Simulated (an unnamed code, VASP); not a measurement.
One calculation of TiAl (an interface model), two programs

```
Ti Al
1.0
     2.86219    0.00000    0.00000
    -1.43110    2.47873    0.00000
     0.00000    0.00000   28.29613
Ti Al
4 4
Direct
  0.33333 0.66667 0.21204
  0.66667 0.33333 0.28676
  0.33333 0.66667 0.36982
  0.66667 0.33333 0.44710
  0.66667 0.33333 0.54334
  0.33333 0.66667 0.62437
  0.00000 0.00000 0.70550
  0.66667 0.33333 0.78752
```

Alike in both runs: functional LDA; k mesh 15 × 15 × 1; occupations methfessel-paxton of order 1, width 0.1 eV; no spin polarisation.

The unnamed code relaxed the structure, and its values are those at the end. VASP's run is a single point on that final structure, the one shown.

|  | VASP | unnamed code |
| --- | --- | --- |
| version | VASP 6.6.1 | unnamed code |
| potentials or method | VASP PAW LDA potentials, release 64 (Ti_sv, Al) | scalar-relativistic, plane waves, PAW |
| plane-wave cutoff (eV) | 520 | 420 |
| valence electrons in the cell | 60 | 60 |

```tsv
	VASP	unnamed code	unnamed code less VASP
gap on the k mesh at the Fermi level (eV)	none	none	-
rms of the force components (eV/Å)	0.004	0.002	-0.0016
```

A gap of «none» marks a metal or a gap that the smearing closes. The unnamed code warned: «pseudo_functional_mismatch».

Run times:

|  | unnamed code | VASP |
| --- | --- | --- |
| wall time | 15 s | not given |
| run on | 2 threads | 1 core |
| processor | AMD EPYC 9R45 (Zen 5) | AMD EPYC 9R45 (Zen 5) |
| launch command | `dft run input.yaml --threads 2 --pin off --max-ram 5120MiB --backend cpu --events-out ev --progress --plain --runs-dir out` | `mpirun -np 1 vasp_std > vasp.out` |

Each run was timed once on a host shared with other jobs, which can slow it. The unnamed code's time covers its whole relaxation, of 3 steps. The unnamed code was a development build.
